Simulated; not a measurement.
Sc4GeSe: competing structures

All numbers below come from DFT PBE, scalar-relativistic, plane waves, PAW. All cells share a 420 eV cutoff and Γ-centred k meshes spaced at most about 0.3 Å⁻¹ (about 0.25 or finer for metals, 2π included). No spin polarisation.

The zero of energy is the elements' standard structures at the same level; no fitted shifts are applied.

Temperature and zero-point effects are left out. The comparison covers the computed candidates alone. The reference form of Se is held partly by dispersion forces, which this level lacks.

Invented guesses were relaxed alike, and ends that match in structure were merged. ΔE counts from the first row. Coordination counts Ge or Se atoms around Sc (for each partner element, those within 1.25 times its shortest distance or 1.15 times the sum of covalent radii, where it is the nearest in units of that sum or under 1.3; a plus sign parts groups by distance over the sum of covalent radii; a slash parts the counts of unlike sites). The ends were matched against large subsets of the Crystallography Open Database and the Materials Project, so a missing match doesn't prove that a structure is unreported.

```tsv
#	reached from	type and space group	atoms	Å³/atom	coordination	ΔE (meV/atom)	gap on mesh (eV)	in databases
1	Ta4CoNi type (I422)	I422 (No. 97)	6	20.8	Sc 4	0	0.00	no match
2	random cell	I4/mmm (No. 139)	6	28.3	Sc 1+2+2	869	0.00	no match
3	RbAlF4 type (P4/mmm)	P4/mmm (No. 123)	6	32.4	Sc 2/1+4	1229	0.00	no match
4	random cell	P4/m (No. 83)	6	34.7	Sc 1+2	1281	0.00	no match
```

The lowest: Space group I422 (No. 97), tetragonal, a = 6.683 Å, c = 5.596 Å. Around Sc lie 2 Ge at 2.87 Å, 2 Se at 2.87 Å, 1 Sc at 3.06 Å, 2 Sc at 3.25 Å and 8 Sc at 3.54 Å; Ge has 2 Se at 2.80 Å and 8 Sc at 2.87 Å; around Se lie 2 Ge at 2.80 Å and 8 Sc at 2.87 Å. Its energy over the elements is −0.73 eV/atom. It lies below the elements, which doesn't yet make it stable against other compounds or structures. An observed structure of this formula, if there is one, may be missing.

```cif
data_structure
_symmetry_space_group_name_H-M 'I422'
_symmetry_Int_Tables_number 97
_cell_length_a 6.6825
_cell_length_b 6.6825
_cell_length_c 5.5962
_cell_angle_alpha 90.000
_cell_angle_beta 90.000
_cell_angle_gamma 90.000
_cell_volume 249.90
loop_
_atom_site_label
_atom_site_type_symbol
_atom_site_symmetry_multiplicity
_atom_site_Wyckoff_symbol
_atom_site_fract_x
_atom_site_fract_y
_atom_site_fract_z
_atom_site_occupancy
Sc1 Sc 8 j 0.66209 0.16209 0.25000 1
Ge1 Ge 2 b 0.00000 0.00000 0.50000 1
Se1 Se 2 a 0.00000 0.00000 0.00000 1
```

The second: Space group I4/mmm (No. 139), tetragonal, a = 8.028 Å, c = 5.273 Å. Around Sc lie 1 Se at 2.56 Å, 1 Sc at 2.91 Å, 4 Sc at 3.35 Å and 2 Sc at 3.62 Å; around Ge lie 2 Se at 2.64 Å; Se is surrounded by 4 Sc at 2.56 Å and 2 Ge at 2.64 Å. Counting Ge or Se atoms around Sc, the first has Sc 4 and the second has Sc 1+2+2. Cells relaxed within their symmetry can be saddle points. Some candidate types were left out of the draw beforehand, so a known form may be missing.
